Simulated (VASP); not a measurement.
CeN:

```
CELL_PARAMETERS angstrom
0.00000 2.50550 2.50550
2.50550 0.00000 2.50550
2.50550 2.50550 0.00000
ATOMIC_POSITIONS crystal
Ce 0.50000 0.50000 0.50000
N 0.00000 0.00000 0.00000
```

The cell was built by a generator and isn't the measured one.

```yaml
Program: VASP 6.6.1
Task: relaxation of cell and atoms
Functional: LDA
Potentials_or_basis: VASP PAW LDA potentials, release 64 (Ce, N)
Cutoff: 600 eV
k_mesh: 7 × 7 × 7
Occupations: fermi-dirac, width 0.05 eV
Spin: collinear spin, ferromagnetic start
Starting_moments: "[1.0, 0.0] μB"
Hubbard_terms: Ce f U = 3 eV
```

At the start: pressure -3.7 GPa; volume 15.73 Å³/atom.

Question: How do energy, volume and symmetry change on relaxing?

Answer: Over 3 steps the energy falls by 3.9 meV/atom and the volume is 15.40 Å³/atom (-2.1 %); space group Fm-3m (No. 225, to 0.05 Å); moment 0.00 μB per cell.

The path:
| step | energy change (eV) | largest force (eV/Å) | pressure (GPa) | volume (Å³) |
| --- | --- | --- | --- | --- |
| 1 | 0.0000 | 0.0000 | -3.69 | 31.46 |
| 2 | 0.0101 | 0.0000 | 6.16 | 29.84 |
| 3 | -0.0078 | 0.0000 | -0.04 | 30.80 |

Final structure:
```yaml
crystal:
  lattice:
    - [0.00000, 2.48792, 2.48792]
    - [2.48792, 0.00000, 2.48792]
    - [2.48792, 2.48792, 0.00000]
  atoms:
    - { symbol: Ce, position: [0.50000, 0.50000, 0.50000] }
    - { symbol: N, position: [0.00000, 0.00000, 0.00000] }
```

Caveat: the magnetic or orbital state may not be the lowest.

The LDA+U cell relaxation behind this (2 atoms in its input) took 54 s on one MPI rank of Intel Xeon 6975P-C (Granite Rapids). The command was `mpirun -np 1 vasp_std > vasp.out`. The host was shared, so the time is rough.
